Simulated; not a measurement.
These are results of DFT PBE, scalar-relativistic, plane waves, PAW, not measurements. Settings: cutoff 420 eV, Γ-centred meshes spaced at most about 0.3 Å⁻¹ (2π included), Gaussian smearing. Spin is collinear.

All energies are static (0 K, no zero-point motion).

Compare these two cells of CrPtC₄N₄, each relaxed at this level.

1. (parallel moments up to 1.4 μB) Space group P-43m (No. 215), cubic, a = 5.761 Å. Around Cr lie 4 N at 1.83 Å; Pt has 4 C at 1.96 Å; C is surrounded by 1 N at 1.20 Å and 1 Pt at 1.96 Å; N has 1 C at 1.20 Å and 1 Cr at 1.83 Å.

2. (parallel moments up to 2.8 μB) Space group P4/mmm (No. 123), tetragonal, a = 7.310 Å, c = 4.071 Å. Cr is surrounded by 4 C at 2.05 Å; Pt is surrounded by 4 N at 1.95 Å; C has 1 N at 1.17 Å and 1 Cr at 2.05 Å; N is surrounded by 1 C at 1.17 Å and 1 Pt at 1.95 Å.

Task: Which is lower in energy, and by how much?

Result: Cell 2 is lower, by 45 meV/atom. Cell 1 has space group P-43m (No. 215), 19.1 Å³/atom and a gap of 0.30 eV on its mesh; cell 2 has space group P4/mmm (No. 123), 21.8 Å³/atom and a gap of 1.10 eV. The shortest distance is 1.20 Å (C–N) in cell 1 and 1.17 Å (C–N) in cell 2. Even the lower one lies +0.39 eV/atom against the reference forms of the elements (uncorrected), so neither is stable at this level. Both come from invented guesses.

Weakly bound directions are ill-defined at this level, which has no dispersion term (P4/mmm), and this can change margins and order among such cells. Spin–orbit coupling, which can matter for Pt, is left out. Kohn–Sham gaps at this level usually fall short of measured ones. Another magnetic order may lie lower. Cells relaxed within their symmetry can be saddle points.
